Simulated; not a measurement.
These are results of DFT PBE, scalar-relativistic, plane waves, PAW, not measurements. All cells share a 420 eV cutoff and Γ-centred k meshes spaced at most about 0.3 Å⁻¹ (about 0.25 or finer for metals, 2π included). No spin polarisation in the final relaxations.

Temperature and zero-point effects are left out. All come from trial cells, and lower structures may exist.

**Question.** These unrelaxed guesses for SbSe2 are each relaxed within their symmetry. Order them by the energy at which they end, lowest first.
A.

```xyz
3
Lattice="3.9412 0.0000 0.0000 0.0000 3.9412 0.0000 0.0000 0.0000 5.8439" Properties=species:S:1:pos:R:3 pbc="T T T"
Sb    0.0000    0.0000    2.9220
Se    1.9706    0.0000    4.5452
Se    0.0000    1.9706    1.2987
```

B.

```xyz
3
Lattice="3.7422 0.0000 0.0000 -1.8711 3.2409 0.0000 0.0000 0.0000 6.8232" Properties=species:S:1:pos:R:3 pbc="T T T"
Sb    0.0000    0.0000    0.0000
Se    1.8711    1.0803    5.1466
Se    0.0000    2.1606    1.6766
```

C.

```xyz
3
Lattice="0.0000 3.3296 3.3296 3.3296 0.0000 3.3296 3.3296 3.3296 0.0000" Properties=species:S:1:pos:R:3 pbc="T T T"
Sb    0.0000    0.0000    0.0000
Se    1.6648    1.6648    1.6648
Se    4.9945    4.9945    4.9945
```

D.

```xyz
3
Lattice="3.3648 0.0000 0.0000 0.0000 3.3648 0.0000 0.0000 0.0000 6.9754" Properties=species:S:1:pos:R:3 pbc="T T T"
Sb    0.0000    0.0000    0.0000
Se    1.6824    1.6824    1.9833
Se    1.6824    1.6824    4.9921
```

**Answer.** B (ends in P-3m1, cadmium iodide type, 0 meV/atom), A (ends in P-4m2, 202 meV/atom), D (ends in P4/mmm, 217 meV/atom), C (ends in Fm-3m, fluorite type, 269 meV/atom).

No dispersion correction is applied, so the spacing and binding between layers, chains or molecules are poorly described (P-3m1, P-4m2), and this can change margins and order among such cells. Spin–orbit coupling, which can matter for Sb, is left out. In P-3m1, P-4m2, P4/mmm, Fm-3m an odd number of electrons in the primitive cell allows no gap without spin; a larger cell or a magnetic state could open one. A magnetic state wasn't ruled out in cells without spin, among them Fm-3m. Cells relaxed within their symmetry can be saddle points. Some types were kept out of the candidates beforehand, so the set may lack a known form.

Run times: 4 of the runs behind this (PBE cell relaxation; inputs of 3 atoms) took 38 s to 2.2 min of wall time each, on one thread of Arm Neoverse V1. Launch command: `dft run input.yaml --threads 1 --pin off --max-ram 2560MiB --backend cpu --events-out ev --progress --plain --runs-dir out`. The hosts were shared, so the times are rough. The program was a development build.
